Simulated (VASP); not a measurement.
The system is GeSe2.

```
CELL_PARAMETERS angstrom
3.85000 0.00000 0.00000
0.00000 3.85000 0.00000
0.00000 0.00000 11.50000
ATOMIC_POSITIONS crystal
Ge 0.50000 0.50000 0.50000
Ge 0.00000 0.00000 0.00000
Se 0.50000 0.00000 0.38200
Se 0.00000 0.50000 0.61800
Se 0.50000 0.00000 0.88200
Se 0.00000 0.50000 0.11800
```

The cell was built by a generator and needn't be a form met in nature.

| Property | Result |
| --- | --- |
| Program | VASP 6.6.1 |
| Task | relaxation of cell and atoms |
| Functional | PBE |
| Potentials or basis | VASP PAW PBE potentials, release 64 (Ge_d, Se) |
| Cutoff | 520 eV |
| k mesh | 4 × 4 × 2 |
| Occupations | gaussian, width 0.15 eV |
| Spin | no spin polarisation |

At the start: pressure 3.7 GPa; volume 28.41 Å³/atom.

Task: How do energy, volume and symmetry change on relaxing?

Result: Over 9 steps the energy falls by 86.4 meV/atom and the volume is 28.76 Å³/atom (+1.2 %); space group P4_2/nmc (No. 137, to 0.05 Å).

The path:
| step | energy change (eV) | largest force (eV/Å) | pressure (GPa) | volume (Å³) |
| --- | --- | --- | --- | --- |
| 1 | 0.0000 | 1.6153 | 3.67 | 170.46 |
| 2 | -0.3505 | 0.3549 | -3.11 | 186.85 |
| 3 | -0.4064 | 0.1266 | -1.51 | 182.32 |
| 4 | -0.4980 | 0.0098 | -0.98 | 177.09 |
| 5 | -0.5146 | 0.0727 | -0.60 | 174.55 |
| 6 | -0.5157 | 0.1037 | 0.26 | 173.57 |
| 7 | -0.5154 | 0.0805 | -1.01 | 174.19 |
| 8 | -0.5157 | 0.0992 | -0.27 | 173.88 |
| 9 | -0.5182 | 0.0440 | 0.30 | 172.53 |

Final structure:
```
Ge Se
1.0
     3.75518    0.00000    0.00000
     0.00000    3.75518    0.00000
     0.00000    0.00000   12.23515
Ge Se
2 4
Cartesian
  1.8776 1.8776 6.1176
  3.7552 0.0000 0.0000
  1.8776 0.0000 4.5936
  0.0000 1.8776 7.6416
  1.8776 0.0000 10.7111
  0.0000 1.8776 1.5240
```

Caveat: the k mesh is coarse (spacing up to 0.41 Å⁻¹), so the values aren't converged; this functional lacks dispersion, which binds the layers, so the pressure and a relaxed spacing across them are unreliable.

The PBE cell relaxation behind this (6 atoms in its input) took 66 s on 2 MPI ranks of AMD EPYC 9R45 (Zen 5). Launch command: `mpirun -np 2 vasp_std > vasp.out`. The host was shared with other jobs, which can slow a run.
